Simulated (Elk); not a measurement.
A metal with nuclear charge 76.00 (Os)

Elk 11.2.3 (with local patches), all-electron APW+lo, PBE, scalar-relativistic bands, R·Kmax = 7.5, lmax = 8, energies extrapolated to zero smearing, Fermi–Dirac smearing of 0.054 eV, spheres of 2.38 bohr, meshes bcc 18×18×18, fcc 17×17×17, hcp 16×16×9; all structures at 14.28 Å³/atom, hcp at c/a = 1.62. For eight real non-magnetic metals such differences agreed with a second LAPW code within 2 meV/atom on the same meshes, but the meshes themselves leave up to 10 meV/atom. N(EF) comes from the interpolated density of states. The volume was set, not relaxed.

**Question.** Which structure is lowest at this volume?

**Answer.** hcp, 137 meV/atom below fcc:

| structure | E − E(bcc, no spin) (meV/atom) | N(EF), interpolated DOS (states/eV/atom) |
| --- | --- | --- |
| bcc | 0.0 | 1.30 |
| fcc | -753.5 | 0.80 |
| hcp | -890.6 | 0.63 |

Timing: 3 timed runs behind this took 25 to 59 s of wall time each, on one thread of Arm Neoverse V2. Launch command: `OMP_NUM_THREADS=1 elk`. The hosts were shared with other jobs, which can slow a run.
